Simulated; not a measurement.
## Notes on CuBiSCl2

```xyz
10
Lattice="3.9598 0.0000 0.0000 1.9799 -6.8366 0.0000 0.0000 0.0000 -8.7991" Properties=species:S:1:pos:R:3 pbc="T T T"
Cl    1.9799   -2.1360   -3.8527
Cl    3.9598   -4.7006   -8.2522
Cl    3.9598   -4.7006   -4.9464
Cl    1.9799   -2.1360   -0.5469
Bi    1.9799   -2.8506   -6.5993
Bi    3.9598   -3.9860   -2.1998
Cu    0.0000    0.0000   -4.3995
Cu    0.0000    0.0000    0.0000
S     3.9598   -1.1071   -6.5993
S     1.9799   -5.7295   -2.1998
```

Single point with PBE, no spin polarisation. Cutoff 420 eV, PAW datasets, 7×7×3 Γ-centred k mesh, methfessel-paxton filling (width 0.0898 eV).

Task: Is it stable against the elements?

Result: -0.54 eV an atom against the elements' usual phases (free molecules for gases, crystals otherwise, with no correction for O₂ or N₂), so it is bound against them; other compounds may still compete. Relaxing would lower it.

Task: Which orbitals make up the band edges?

Result: Within 0.7 eV of the edges, the states project mainly on Cu d (80 %) below the gap and on Bi p (64 %) above it.

Task: What does the stress say?

Result: The pressure is -1.4 GPa (compression positive), so with the atoms held at these fractions the cell would first shrink; the forces are large, so a full relaxation may end otherwise. The principal stresses -5.0, -0.7, 1.7 GPa differ, so its shape would change too.

Task: Where is the largest force?

Result: The largest is on S9 (and as large on other atoms): 1.45 eV/Å, components (0.00, 1.45, 0.00). It makes 63° with the line to a nearest neighbour, Cu7 at 2.46 Å.

Task: Is there a gap, and of what kind?

Result: The gap is 0.76 eV, direct at the points sampled.

Task: Give the Bader charges.

Result: Bader charges in e: Cu +0.58, Bi +1.47, S -0.78, Cl -0.63. In the mean Bi gives up most and S takes most.

Task: What do density and ELF say about some of the short contacts?

Result: Cu–S at 2.46 Å: least valence density 0.37 e/Å³ and ELF 0.21 there. Bi–S at 2.64 Å: least valence density 0.44 e/Å³ and ELF 0.47 there. Cl–Bi at 2.84 Å: least valence density 0.27 e/Å³ and ELF 0.27 there. These are pseudo-fields; inside the PAW spheres they differ from the all-electron ones.

Origin: a known structure type with other elements, at an estimated volume, so it need not be a known compound. Caveats: no spin-orbit coupling, which can shift this gap by tenths of an eV.

Time and hardware: the run behind this (10 atoms in its input) took 2.1 min (wall time) on one thread (processor not recorded). The program was a development build.
